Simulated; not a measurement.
Input, command and steps of a relaxation.

```yaml
crystal:
  lattice:
    - [-4.2014240336, 3.3941679128, -3.5209815834]
    - [4.368953676, 3.5567460841, 3.5160301124]
    - [4.9267437905, -3.3892164417, -4.2413498693]
  atoms:
    - { symbol: Si, position: [0.6029352737, 0.0387610259, 0.7365068455] }
    - { symbol: Si, position: [0.4377119204, 0.660571148, 0.7906272901] }
    - { symbol: Si, position: [0.9289530742, 0.5845570329, 0.1997891284] }
    - { symbol: Si, position: [0.9594430693, 0.9868665529, 0.3410468908] }
    - { symbol: Si, position: [0.6645183977, 0.3855901298, 0.4082661882] }
    - { symbol: Si, position: [0.694999743, 0.7878634218, 0.549555397] }
    - { symbol: Si, position: [0.0210290707, 0.3336783712, 0.0127995237] }
    - { symbol: Si, position: [0.1862262607, 0.7118547135, 0.958665736] }
    - { symbol: Ti, position: [0.1121249933, 0.7932813502, 0.6103673211] }
    - { symbol: Ti, position: [0.989713387, 0.2767564332, 0.6506612593] }
    - { symbol: Ti, position: [0.6662608419, 0.4420703887, 0.7702074284] }
    - { symbol: Ti, position: [0.2398977074, 0.4144156965, 0.3944194792] }
    - { symbol: Ti, position: [0.9576551004, 0.9303468802, 0.9791035274] }
    - { symbol: Ti, position: [0.38403991, 0.9580503179, 0.3548896035] }
    - { symbol: Ti, position: [0.6342240965, 0.0956710057, 0.0986487081] }
    - { symbol: Ti, position: [0.5118453278, 0.5791839068, 0.1389389565] }
  symmetry: { detect: false }
basis:
  ecutwfc: 420
kpoints:
  mp_grid: { grid: [4, 4, 3] }
hamiltonian:
  xc: pbe
scf:
  occupations: { method: gaussian, width: 0.1 }
  lower_state_search: "off"
output:
  forces: true
  stress: true
  eigenvalues: true
relax:
  adjacent_minimum: "off"
  f_tol: 0.04
  max_steps: 25
  cell: { stress_tol: 0.3 }
```

```bash
dft run input.yaml --threads 4 --pin off --max-ram 9216MiB --backend cpu --events-out ev --progress --plain --runs-dir out
```

Theory: DFT PBE, scalar-relativistic, plane waves, PAW.

Of 4 frames 3 are shown, positions in Å and forces in eV/Å; the SCF threshold varies from step to step. Steps run on the plane waves of an earlier cell, with a Pulay correction in the pressure. The basis is chosen afresh for the last frame, the zero of the energies, and at times for earlier ones too; energy and pressure can step there, also at an unchanged geometry. Where two frames share a geometry here, they differ by under 2 meV/atom and 0.3 GPa.

```xyz
16
Lattice="-4.2014 3.3942 -3.5210 4.3690 3.5567 3.5160 4.9267 -3.3892 -4.2413" Properties=species:S:1:pos:R:3:forces:R:3 pbc="T T T" step=1 free_energy_over_end_meV_per_atom=1.21 pressure_GPa=0.09
Si    1.2647   -0.3119   -5.1104    0.0142   -0.0315    0.0106
Si    4.9422    1.1555   -2.5719   -0.0503    0.0146   -0.0285
Si   -0.3647    4.5550   -2.0629    0.0333   -0.0895    0.0932
Si    1.9608    5.6107   -1.3548    0.0072   -0.0222   -0.0847
Si    0.9041    2.2432   -2.7156   -0.0070    0.0223    0.0847
Si    3.2297    3.2986   -2.0078   -0.0343    0.0901   -0.0919
Si    1.4325    1.2148    1.0449   -0.0133    0.0307   -0.0108
Si    7.0507   -0.0852   -2.2188    0.0514   -0.0146    0.0287
Ti    6.0018    1.1334   -0.1944    0.0450   -0.0476    0.0561
Ti    0.2566    2.1384   -5.2714   -0.1287   -0.0152   -0.0908
Ti    2.9268    1.2233   -4.0583    0.0890   -0.0071    0.0381
Ti    2.7459    0.9515   -1.0604    0.1462    0.0322    0.0401
Ti    4.8649    3.2411   -4.2535   -0.0894    0.0080   -0.0388
Ti    4.3206    3.5082    0.5111   -0.1473   -0.0327   -0.0407
Ti   -1.7606    2.1586   -2.3151    0.1282    0.0158    0.0911
Ti    1.0645    3.3264   -0.3551   -0.0443    0.0466   -0.0565
16
Lattice="-4.2232 3.3891 -3.5426 4.3806 3.5438 3.5433 4.9160 -3.3907 -4.2305" Properties=species:S:1:pos:R:3:forces:R:3 pbc="T T T" step=2 free_energy_over_end_meV_per_atom=0.18 pressure_GPa=-0.03
Si    1.2417   -0.3175   -5.1143   -0.0007   -0.0147    0.0050
Si    4.9346    1.1454   -2.5583    0.0139    0.0215   -0.0235
Si   -0.3795    4.5300   -2.0493    0.0331   -0.0089    0.0056
Si    1.9449    5.6041   -1.3527   -0.0164    0.0159   -0.0361
Si    0.8927    2.2226   -2.7074    0.0164   -0.0163    0.0360
Si    3.2171    3.2965   -2.0108   -0.0332    0.0096   -0.0055
Si    1.4383    1.2113    1.0536    0.0010    0.0145   -0.0047
Si    7.0420   -0.0986   -2.1896   -0.0138   -0.0216    0.0236
Ti    6.0010    1.1189   -0.1674    0.0012   -0.0032   -0.0304
Ti    0.2155    2.1261   -5.2863    0.0578   -0.0070    0.0006
Ti    2.9194    1.2021   -4.0461   -0.0354   -0.0149    0.0023
Ti    2.7719    0.9536   -1.0367   -0.0168   -0.0320    0.0574
Ti    4.8342    3.2338   -4.2444    0.0352    0.0149   -0.0023
Ti    4.2888    3.4839    0.5193    0.0170    0.0319   -0.0577
Ti   -1.7586    2.1568   -2.3171   -0.0578    0.0069   -0.0007
Ti    1.0598    3.3187   -0.3500   -0.0017    0.0033    0.0304
16
Lattice="-4.2262 3.3906 -3.5290 4.3656 3.5474 3.5533 4.9234 -3.4206 -4.2461" Properties=species:S:1:pos:R:3:forces:R:3 pbc="T T T" step=4 free_energy_over_end_meV_per_atom=0.00 pressure_GPa=-0.08
Si    1.2366   -0.3426   -5.1226   -0.0019   -0.0209   -0.0031
Si    4.9355    1.1251   -2.5676   -0.0266    0.0048    0.0028
Si   -0.3809    4.5384   -2.0201    0.0038   -0.0204    0.0026
Si    1.9227    5.6119   -1.3516    0.0283   -0.0366   -0.0011
Si    0.8950    2.1998   -2.6842   -0.0283    0.0365    0.0011
Si    3.1986    3.2733   -2.0157   -0.0037    0.0204   -0.0025
Si    1.4416    1.2162    1.0625    0.0019    0.0209    0.0031
Si    7.0318   -0.1246   -2.1853    0.0265   -0.0048   -0.0028
Ti    5.9873    1.1023   -0.1713    0.0136   -0.0079   -0.0087
Ti    0.2217    2.1026   -5.2805   -0.0279    0.0177    0.0285
Ti    2.9101    1.1698   -4.0386   -0.0029    0.0229    0.0264
Ti    2.7866    0.9366   -1.0123    0.0149    0.0275   -0.0154
Ti    4.8310    3.2213   -4.2433    0.0029   -0.0229   -0.0265
Ti    4.2572    3.4845    0.5054   -0.0150   -0.0274    0.0155
Ti   -1.7697    2.1616   -2.3086    0.0279   -0.0176   -0.0284
Ti    1.0566    3.3188   -0.3355   -0.0135    0.0079    0.0086
```

It took 87 s on 4 threads of AMD EPYC 7R43 64-Core Processor (Zen 3), with other jobs on the host, peak memory 1 GiB.

The k mesh is coarse.